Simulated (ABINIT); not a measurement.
**CuO in ABINIT: convergence with k mesh**

Input of the first run (k mesh 2 × 2 × 2); the others differ in this setting and in those tied to it:

Contents of run.abi:

```
# Pseudopotentials
pp_dirpath "./"
pseudos "Cu.GGA_PBE-JTH.xml, O.GGA_PBE-JTH.xml"

# Structure
acell 3*1.0 Angstrom
rprim
     0.0000000000     2.3272527300     2.3272527300
     2.3272527300     0.0000000000     2.3272527300
     2.3272527300     2.3272527300     0.0000000000
ntypat 2
znucl 29 8
natom 2
typat 1 2
xred
     0.0000000000     0.0000000000     0.0000000000
     0.2500000000     0.2500000000     0.2500000000

# Plane-wave basis
ecut 707.496042 eV
pawecutdg 48.0
pawxcdev 0

# k points
kptopt 1
ngkpt 2 2 2
nshiftk 1
shiftk 0.0 0.0 0.0

# Exchange and correlation
ixc 11

# Bands and occupations
nband 17
occopt 3
tsmear 0.00183747

# SCF cycle
nstep 100
tolvrs 1.0e-9

# Output
iomode 3
prtwf 0
prtden 0
prteig 0
prtebands 0
enunit 1
```

Potentials or basis: JTH PAW PBE v2.0.

Run with:

```console
$ mpirun --bind-to none -np 3 abinit run.abi > log 2>&1
```

Measurements of this composition are mostly on another form, of space group No. 15.

Hardware: Arm Neoverse V1, with other jobs on the host.

**Question.** The values tried are 2 × 2 × 2, 3 × 3 × 3, 4 × 4 × 4, 6 × 6 × 6, 8 × 8 × 8, 9 × 9 × 9, 10 × 10 × 10, 12 × 12 × 12, 15 × 15 × 15, loosest first. From which on does the pressure stay within 0.1 GPa of the tightest run that finished?

**Answer.** From 4 × 4 × 4 on.

| k mesh | energy less the tightest run, at zero smearing (meV/atom) | pressure (GPa) | SCF cycles | CPU time (s) |
| --- | --- | --- | --- | --- |
| 2 × 2 × 2 | 115.97 | -9.78 | 18 | 12 |
| 3 × 3 × 3 | -2.70 | -9.62 | 16 | 16 |
| 4 × 4 × 4 | -13.05 | -9.87 | 18 | 22 |
| 6 × 6 × 6 | 5.67 | -9.74 | 20 | 30 |
| 8 × 8 × 8 | -1.40 | -9.91 | 17 | 40 |
| 9 × 9 × 9 | -0.55 | -9.85 | 20 | 49 |
| 10 × 10 × 10 | 0.56 | -9.80 | 17 | 53 |
| 12 × 12 × 12 | 0.12 | -9.85 | 16 | 70 |
| 15 × 15 × 15 | 0.00 | -9.83 | 15 | 100 |

Against the tightest run, the energy stays within 1 meV/atom from 9 × 9 × 9 on. Meshes of other sizes hit other points, so gaps and Fermi surfaces needn't settle smoothly. The tightest run that finished is the yardstick and may itself not be fully converged.

Caveat, for the tightest run too: an odd number of electrons without spin polarisation forces a metal; a magnetic or distorted state may lie lower; the run has no spin polarisation; semilocal functionals often make such compounds metallic where correlation or magnetic order opens a gap, which also shifts bond lengths.
